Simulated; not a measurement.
All numbers below come from DFT PBE, scalar-relativistic, plane waves, PAW. Settings: cutoff 420 eV, Γ-centred meshes spaced at most about 0.3 Å⁻¹, and about 0.25 Å⁻¹ or finer for metals (2π included), Gaussian smearing. Spin is collinear.

Each guess is relaxed in cell and atoms at zero pressure, on a coarse mesh first where it starts far from rest and then on a converged one. The steps can't lower the symmetry of the start, but it can rise. Energies are static (0 K, no zero-point motion).

Two unrelaxed guesses for GdSc2F3:

Guess 1. (collinear spin from parallel moments)

```
Gd Sc F
1.0
     4.77072    0.00000    0.00000
    -2.38536    4.13156    0.00000
     0.00000    0.00000    5.15108
Gd Sc F
1 2 3
Cartesian
  0.0000 0.0000 2.5755
  0.0000 2.7544 2.5755
  2.3854 1.3772 2.5755
  0.0000 2.7544 0.0000
  2.3854 1.3772 0.0000
  0.0000 0.0000 0.0000
```

Guess 2. (collinear spin from parallel moments)

```
Gd Sc F
1.0
     4.95541    0.00000    0.00000
    -2.47771    4.29151    0.00000
     0.00000    0.00000    5.35193
Gd Sc F
1 2 3
Direct
  0.00000 0.00000 0.50000
  0.66667 0.33333 0.80115
  0.33333 0.66667 0.19885
  0.50000 0.50000 0.00000
  0.00000 0.50000 0.00000
  0.50000 0.00000 0.00000
```

**Question.** Which guess leads to the lower structure, and by how much?

**Answer.** Guess 1 ends lower, by 297 meV/atom. Guess 1: P6/mmm at 16.9 Å³/atom → P6/mmm at 22.2 Å³/atom; Guess 2: P-3m1 at 19.0 Å³/atom → P-3m1 at 23.9 Å³/atom. Counting F atoms around Gd and Sc (those within 1.25 times the shortest such distance or 1.15 times the sum of covalent radii; the shortest distance is added where it is long for a bond), the end of guess 1 has Gd 2, Sc 2 and the end of guess 2 has Gd 12 from 3.9 Å, Sc 3. End of guess 1. Conventional cell: a = 6.037 Å, c = 4.216 Å. Around Sc lie 2 F at 2.11 Å, 3 Sc at 3.49 Å and 3 Gd at 3.49 Å; around Gd lie 2 F at 2.11 Å and 6 Sc at 3.49 Å; F on a site of symmetry -6m2 has 2 Sc at 2.11 Å; 1 more site not described. End of guess 2. Conventional cell: a = 5.512 Å, c = 5.441 Å. Around Gd lie 6 Sc at 3.50 Å and 12 F at 3.87 Å; Sc has 3 F at 2.03 Å and 3 Gd at 3.50 Å; F has 2 Sc at 2.03 Å, 4 F at 2.76 Å and 4 Gd at 3.87 Å.

Ends held by symmetry can be saddle points. In such compounds of Gd a zero gap at this level may well be an artefact, since no Hubbard U is applied. Another magnetic order may lie lower.
